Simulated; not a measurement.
input.yaml

```yaml
crystal:
  lattice:
    - [0.0, 2.9028949124, 2.9028949124]
    - [2.9028949124, 0.0, 2.9028949124]
    - [2.9028949124, 2.9028949124, 0.0]
  atoms:
    - { symbol: Sr, position: [0.0, 0.0, 0.0] }
hamiltonian:
  xc: lda
  pseudopotentials:
    kind: paw
    paw:
      Sr: "pseudopotentials/Sr.paw"
basis:
  ecutwfc: 420
  fft_grid_basis: typed
kpoints:
  mp_grid: { grid: [15, 15, 15], shift: [0, 0, 0] }
magnetization:
  spin_polarized: false
scf:
  occupations: { method: fermi_dirac, width: 0.1 }
```

Output

```
Warning: the record states the generating functional pbe (its physics header spells it `PBE`), which answers neither for hamiltonian.xc's functional nor for the lda family's — results may be inconsistent (PPs are generated against a specific XC)
Engine: dft, aarch64-unknown-linux-gnu
Pseudopotentials: kind: paw
Pseudopotential: Sr, paw, valence charge 10, recommended cutoff 420 eV (normal) 
Functional definition: SPW92
  exchange = slater_x
  correlation = pw_c
Crystal: 1 atoms, lattice volume = 48.924 Å³
Basis set: ecut = 420 eV, 941 PW (Γ)
Bands: 9, of which v1, the nominal top of the filled ones, is band 5 counted from 1 (4 counted from 0)
Symmetry: 48 space group operations
Space group: Fm-3m (ITA 225), of the structure as read, at distance tolerance 3.7e-5 Å
k-points: 120 of 3375
Non-local potential: Sr, projectors of the file, l = 0: 3, l = 1: 2, l = 2: 2
PAW form: soft (Blöchl's): semilocal exchange-correlation on the pseudo side does not see the compensation charge
PAW frozen core: Sr, regenerated for the run's functional, and the local potential with it (the file was generated under x = pbe(κ = 0.804, μ = 0.2195149727645171), c = pbe(β = 0.06672455060314922))
PAW one-centre angular grid: Sr, 110 points (default); XC on 64 Gauss nodes
Initial density: superposition of atomic densities (neutral atoms: chi_scale 0, normalization atom), corrected by the library's trained network
Initial wavefunctions: pseudopotential atomic-orbital guess
Functional: x = slater, c = lda
SCF iter   1: F=—  HF=-3444.334614 eV  |F-HF|=—  |Δ(HF+E_count)|=         —  Δρ=3.50e-3  dr2=1.89e-3  ethr=1.77e-3  ⟨swp⟩=6.2  Hψ=9414  notcnv=0
SCF iter   2: F=—  HF=-3444.334723 eV  |F-HF|=—  |Δ(HF+E_count)|=   1.09e-4  Δρ=1.78e-3  dr2=5.78e-4  ethr=1.89e-5  ⟨swp⟩=2.3  Hψ=2495  notcnv=0
SCF iter   3: F=—  HF=-3444.334802 eV  |F-HF|=—  |Δ(HF+E_count)|=   7.82e-5  Δρ=1.94e-4  dr2=1.53e-5  ethr=5.78e-6  ⟨swp⟩=2.0  Hψ=1685  notcnv=0
SCF iter   4: F=—  HF=-3444.334801 eV  |F-HF|=—  |Δ(HF+E_count)|=   3.96e-7  Δρ=5.07e-5  dr2=1.07e-6  ethr=1.53e-7  ⟨swp⟩=2.0  Hψ=1701  notcnv=0
iter 5 did not close the SCF: its close was put off for the readings that it lacked (scf_convergence_deferred on its scf_iter line)
SCF iter   5: F=-3444.334801 eV  HF=-3444.334801 eV  |F-HF|=1.38e-9  |Δ(HF+E_count)|=   3.14e-7  Δρ=4.67e-6  dr2=5.92e-9  ethr=1.07e-8  ⟨swp⟩=2.4  Hψ=1746  notcnv=0
SCF iter   6: F=-3444.334801 eV  HF=-3444.334801 eV  |F-HF|=8.64e-12  |Δ(HF+E_count)|=  7.53e-10  Δρ=1.98e-7  dr2=1.78e-11  ethr=5.92e-11  ⟨swp⟩=1.0  Hψ=3261  notcnv=0
SCF 1 converged in 6 iterations: F = -3444.334801 eV  dr2 = 1.78e-11
SCF converged after 6 iterations
Free energy (F): -3444.334801 eV
Harris-Foulkes:  -3444.334801 eV  (|F-HF|=8.64e-12)
Internal energy: -3444.295655 eV  (E = F + TS)
E sigma→0 (E₀):  -3444.315228 eV
Entropy (-TS):   -0.039146 eV (-39.146 meV/atom)
Fermi energy:    5.697873 eV
--- Per-component energies (eV) ---
  E_band       = -127.936617
  E_kinetic    = 242.517862
  E_local      = -742.807297  (includes V_loc(G=0)·N_el)
  E_nonlocal   = 207.121109
  E_hartree    = 183.966188
  E_xc         = -169.618863
  E_vxc        = -159.242896  (∫ρ·V_xc dr)
  E_paw        = -2597.195083  (= ΣΔE_a)
  E_vpaw       = -43.457678  (= ΣTr[D̂ρ^β])
  E_aug_tail   = -0.000002  (compensation charges beyond the density's cutoff)
  E_ewald      = -568.573703
  E_core_change = 0.294135  (= ΣΔE_core)
  E_smearing   = -0.039146  (= −TS)
  E_closure    = 0.000000  (closes the sum)
  Σ components = -3444.334801   (vs F -3444.334801, Δ=0.00e0)
```

A run of the calculation behind this needed 0.62 s of wall time on 4 threads (processor not recorded). The program was a development build.
